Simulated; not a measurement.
Computed with an electronic-structure code, DFT PBE, scalar-relativistic, plane waves, PAW. Cutoff 420 eV, Γ-centred meshes of about 0.25 Å⁻¹ or finer for metals and 0.3 Å⁻¹ for insulators (2π included), Gaussian smearing. These runs have no spin polarisation.

Temperature and zero-point effects are left out.

Two relaxed structures of KTi4Zn2:

A.

```
K Ti Zn
1.0
     3.86349    0.00000    0.00000
     0.00000    3.86349    0.00000
     0.00000    0.00000   10.82995
K Ti Zn
1 4 2
Direct
  0.00000 0.00000 0.01207
  0.00000 0.00000 0.50339
  0.50000 0.50000 0.50405
  0.00000 0.50000 0.69045
  0.50000 0.00000 0.69045
  0.00000 0.50000 0.30480
  0.50000 0.00000 0.30480
```

B.

```
K Ti Zn
1.0
     3.83186    0.00000    0.00000
     0.00000    4.01030    0.00000
     0.00000    0.00000   10.45123
K Ti Zn
1 4 2
Cartesian
  1.9159 0.0000 5.2256
  1.9159 0.0000 0.0000
  0.0000 2.0051 0.0000
  1.9159 2.0051 8.4457
  1.9159 2.0051 2.0055
  0.0000 0.0000 2.0433
  0.0000 0.0000 8.4080
```

Task: Which placement of the atoms is lower in energy, and by how much?

Result: A is lower, by 61 meV/atom. The two share one framework of sites and differ in which element sits where. A has space group P4mm (No. 99), 23.1 Å³/atom and no gap on its mesh; B has space group Pmmm (No. 47), 22.9 Å³/atom and no gap. Counting all near atoms (those within 1.25 times the shortest distance at each site; a slash parts the counts of unlike sites), A and B both have K 12, Ti 8/12, Zn 8. Even the lower one lies +0.14 eV/atom against the reference forms of the elements (uncorrected), so neither is stable at this level. Both come from trial cells of a structure search.

A magnetic state wasn't ruled out in cells without spin, among them Pmmm. Trial moments fell under 0.15 μB along the way in P4mm; another start might hold them. With atoms moved at random, A ended within 5 meV/atom of its own energy, in a cell of lower symmetry. With atoms moved at random, B came back.

Wall times, where recorded: PBE single point (2 runs, 7 atoms), 19 to 30 s each on one thread; PBE cell relaxation (2 runs, 7 atoms), 1.8 to 2 min each on one thread; PBE phonon run, 9.6 min on 3 threads. They ran on Intel Xeon 6975P-C (Granite Rapids). Launch command of the longest: `dft run input.yaml --threads 3 --pin off --max-ram 7680MiB --backend cpu --events-out ev --progress --plain --runs-dir out`. Each time covers all that its run computed. The hosts were shared, and the program was a development build.
